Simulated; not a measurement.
# How settings move the G0W0 gap of K2Se (antifluorite)

K2Se in the antifluorite structure, relaxed with r2SCAN; one-shot G0W0 without spin-orbit coupling. Calculated for a static, non-magnetic cell.

```
Se K
1.0
     0.00000    3.84050    3.84050
     3.84050    0.00000    3.84050
     3.84050    3.84050    0.00000
Se K
1 2
Cartesian
  0.0000 0.0000 0.0000
  1.9202 1.9202 1.9202
  5.7607 5.7607 5.7607
```

Gaps are read over the mesh points alone. G0W0 values are finite-basis, finite-mesh values.
```csv
start,potentials,frequency model,mesh,empty bands,screening cutoff (eV),Kohn-Sham gap (eV),G0W0 gap (eV),rough cost
PBE,PAW,contour deformation,4×4×4,426,140,2.15,3.67,5 core-minutes
PBE,PAW,contour deformation,4×4×4,782,210,2.15,3.72,24 core-minutes
HSE06,PAW,contour deformation,4×4×4,426,140,3.01,4.20,19 core-minutes
LDA,PAW,contour deformation,4×4×4,426,140,1.89,3.53,6 core-minutes
r2SCAN,PAW,contour deformation,4×4×4,426,140,2.54,3.90,6 core-minutes
PBE,PAW,Godby-Needs pole,4×4×4,426,140,2.15,3.73,6 core-minutes
PBE,PAW,contour deformation,4×4×4,184,80,2.15,3.54,60 core-seconds
PBE,norm-conserving,contour deformation,4×4×4,426,140,2.15,3.66,11 core-minutes
```

G0W0 moves the gap on the mesh from 2.15 eV (PBE) to 3.72 eV (X to Γ). Renormalisation factors Z lie between 0.74 and 0.82.

Raising bands and cutoff together moves the gap by +0.13 eV (80 to 140 eV), then +0.05 eV (140 to 210 eV); the last step is still large, so the basis limit isn't reached. Starting from HSE06 (3.01 eV against PBE's 2.15 eV) gives 4.20 eV, +0.53 eV from G0W0@PBE at the same screening cutoff. Starting from LDA (1.89 eV against PBE's 2.15 eV) gives 3.53 eV, -0.14 eV from G0W0@PBE at the same screening cutoff. Starting from r2SCAN (2.54 eV against PBE's 2.15 eV) gives 3.90 eV, +0.23 eV from G0W0@PBE at the same screening cutoff. The Godby-Needs plasmon pole differs from contour deformation by +0.06 eV. Norm-conserving potentials (wave cutoff 1170 eV against 420 eV) shift the quasiparticle gap by -0.01 eV and the PBE gap by 0.00 eV. r2SCAN runs take a wave cutoff of 500 eV.

Hardware used for the timed runs behind this: 2 threads of Intel Xeon Platinum 8488C (Sapphire Rapids). The hosts were shared, and the program was a development build.
